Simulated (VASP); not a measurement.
Here is a VASP 6.6.1 calculation.

File POSCAR:

```
RbCl
1.0
    0.0000000000      3.6876717036      3.6876717036
    3.6876717036      0.0000000000      3.6876717036
    3.6876717036      3.6876717036      0.0000000000
Rb Cl
1 1
Direct
    0.0000000000      0.0000000000      0.0000000000
    0.2500000000      0.2500000000      0.2500000000
```

The input INCAR.step1:

```
SYSTEM = RbCl
PREC = Accurate ; ENCUT = 520
EDIFF = 1E-5 ; ISMEAR = 0
SIGMA = 0.01 ; LREAL = .False.
LASPH = .True. ; NELM = 100
ALGO = Normal ; ISIF = 2
LWAVE = .True. ; LCHARG = .False.
GGA = PE ; NBANDS = 15
```

The input INCAR.step2:

```
SYSTEM = RbCl
PREC = Accurate ; ENCUT = 520
EDIFF = 1E-7 ; ISMEAR = 0
SIGMA = 0.01 ; LREAL = .False.
LASPH = .True. ; NELM = 100
ALGO = Normal ; ISIF = 2
LWAVE = .False. ; LCHARG = .False.
GGA = PE ; LHFCALC = .True.
HFSCREEN = 0.2079 ; PRECFOCK = Normal
ISTART = 1 ; NBANDS = 15
```

KPOINTS

```
Automatic mesh
0
Gamma
  4 4 4
  0 0 0
```

Potentials or basis: VASP PAW PBE potentials, release 64 (Rb_sv, Cl).

Command:

```bash
$ cat potpaw_PBE.64/Rb_sv/POTCAR potpaw_PBE.64/Cl/POTCAR > POTCAR
$ cp INCAR.step1 INCAR
$ mpirun -np 1 vasp_std > vasp.out
$ cp INCAR.step2 INCAR
$ mpirun -np 1 vasp_std > vasp.out
```

(1) What does it give for the band gap on the k mesh?

(2) Predict the pressure.

## Answers

(1) 5.71 eV, indirect (least direct gap 5.84 eV).

(2) 0.1 GPa.

Caveat: the PAW data sets were made with another functional, which shifts forces and pressure a little.

Cost: the HSE06 single point behind this (2 atoms in its input) took 8.3 min of wall time on one MPI rank of Intel Xeon 6975P-C (Granite Rapids). The host was shared, so the time is rough.
